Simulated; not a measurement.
Crystal: CrF2.

```
CELL_PARAMETERS angstrom
2.68209 -1.64417 0.00000
2.68209 1.64417 0.00000
-0.00264 0.00000 3.78231
ATOMIC_POSITIONS crystal
Cr 0.00000 0.00000 0.00000
F 0.68790 0.68790 0.28890
F 0.31210 0.31210 0.71110
```

The cell comes from a database or a generator and needn't be the stable form of this composition.

Base run:

| Quantity | Value |
| --- | --- |
| Program | unnamed code |
| Functional | PBE |
| Potentials or basis | built-in PAW |
| Cutoff | 420 eV (not typed: the program's choice for these potentials) |
| k mesh | 7 × 7 × 5 |
| Occupations | gaussian, width 0.05 eV |
| Spin | collinear spin, ferromagnetic start |
| Starting moments | [3.0, 0.0, 0.0] μB |
| Hubbard terms | Cr d U = 2 eV |

Its results: band gap on the k mesh 0.96 eV, indirect (least direct gap 1.29 eV); pressure 9.2 GPa; net moment 4.00 μB per cell; site moments Cr +3.13; F +0.03 μB; largest force 1.399 eV/Å.

Task: The run is repeated on the same cell with these changes: hubbard terms from Cr d U = 2 eV to Cr d U = 6 eV. What comes out?

Result: Band gap on the k mesh 2.58 eV, indirect (least direct gap 3.06 eV); pressure 12.5 GPa; net moment 4.00 μB per cell; site moments Cr +3.14; F +0.02 μB; largest force 1.229 eV/Å.

Caveats: the magnetic or orbital state may not be the lowest; odd divisions of the mesh miss points on the zone boundary, where band edges often lie, so the gap on the mesh can be too wide; a cell with one magnetic atom can't hold antiferromagnetic order, which such compounds often take; forces of over 1 eV/Å show positions far from the minimum, so gaps and moduli don't describe the material at rest.

A k mesh can miss the band edges.

Timing: of two timed runs behind this (PBE+U single point; inputs of 3 atoms), the shorter took 11 s of wall time and the longer 31 s, on 2 threads of Arm Neoverse N1. Launch command: `dft run input.yaml --threads 2 --pin off --max-ram 5632MiB --backend cpu --events-out ev --progress --plain --runs-dir out`. The hosts were shared, so the times are rough. The program was a development build.
